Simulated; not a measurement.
A relaxed cell of Mg3Au is given with its symmetry left out. The cell was found from a structure generator's guess, not taken from experiment.

Theory: DFT PBE, scalar-relativistic, plane waves, PAW. Cutoff 420 eV, Γ-centred mesh, Gaussian smearing, no spin polarisation.

```
Mg Au
1.0
     0.00000    3.36967    3.36967
     3.36967    0.00000    3.36967
     3.36967    3.36967    0.00000
Mg Au
3 1
Cartesian
  0.0000 0.0000 0.0000
  1.6848 1.6848 1.6848
  5.0545 5.0545 5.0545
  3.3697 3.3697 3.3697
```

The zero of energy is the elements' standard structures at the same level; no fitted shifts are applied.

(1) What space group does it have?

(2) How far does it lie from the elements in energy?

(3) Is it a metal?

## Answers

(1) Fm-3m (No. 225), the BiF3 (D0_3) type. Conventional cell: a = 6.739 Å. Mg on a site of symmetry m-3m is surrounded by 8 Mg at 2.92 Å and 6 Au at 3.37 Å; around Mg on a site of symmetry -43m lie 4 Au at 2.92 Å, 4 Mg at 2.92 Å and 6 Mg at 3.37 Å; around Au lie 8 Mg at 2.92 Å and 6 Mg at 3.37 Å.

(2) −0.33 eV/atom.

(3) Yes, bands cross the Fermi level on the 10×10×10 mesh.

The last run used a 10×10×10 mesh for its 4-atom cell and Gaussian smearing of 0.10 eV. These runs have no spin–orbit coupling, which can matter for Au. Symmetry constrained the relaxation, so the result can be a saddle point. Another cell of the same search, in P4_2/mnm, lies 79 meV/atom lower, so this cell isn't the stable form at this level.

Cost: 3 of the runs behind this (PBE cell relaxation; inputs of 4 to 16 atoms) needed 5.8 to 71 s of wall time each, on 1 to 4 threads of AMD EPYC 7R43 (Zen 3). Launch command of the longest: `dft run input.yaml --threads 4 --pin off --max-ram 10240MiB --backend cpu --events-out ev --progress --plain --runs-dir out`. The hosts were shared, and the program was a development build.
